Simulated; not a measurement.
The cell below belongs to a search over invented structures; it isn't taken from experiment.

Input and command of a plane-wave DFT calculation:

```yaml
crystal:
  lattice:
    - [5.6542042196, 0.0, 0.0]
    - [-2.8271021098, 4.8966844924, 0.0]
    - [0.0, 0.0, 3.4371385503]
  atoms:
    - { symbol: Hf, position: [0.0, 0.0, 0.5] }
    - { symbol: Ti, position: [0.3333333333, 0.6666666667, 0.5] }
    - { symbol: Ti, position: [0.6666666667, 0.3333333333, 0.5] }
    - { symbol: B, position: [0.177061596, 0.822938404, 0.0] }
    - { symbol: B, position: [0.177061596, 0.354123192, 0.0] }
    - { symbol: B, position: [0.645876808, 0.822938404, 0.0] }
    - { symbol: B, position: [0.822938404, 0.177061596, 0.0] }
    - { symbol: B, position: [0.822938404, 0.645876808, 0.0] }
    - { symbol: B, position: [0.354123192, 0.177061596, 0.0] }
basis:
  ecutwfc: 420
kpoints:
  mp_grid: { grid: [12, 12, 12] }
hamiltonian:
  xc: pbe
scf:
  occupations: { method: gaussian, width: 0.1 }
output:
  forces: true
  stress: true
  eigenvalues: true
relax:
  adjacent_minimum: "off"
  f_tol: 0.01
  max_steps: 80
  cell: { stress_tol: 0.05 }
```

```bash
dft run input.yaml --threads 1 --pin off --max-ram 2560MiB --backend cpu --events-out ev --progress --plain --runs-dir out
```

Processor: AMD EPYC (Zen 3), 1 thread, on a host shared with other jobs.

Task: How long does it run, and how much memory does it take?

Result: About 5.7 min, peak memory 0.71 GiB. It solves 43 bands at 133 k points (after reduction by symmetry) with about 1847 plane waves (on the last cell), in 34 SCF iterations over 5 ionic steps.
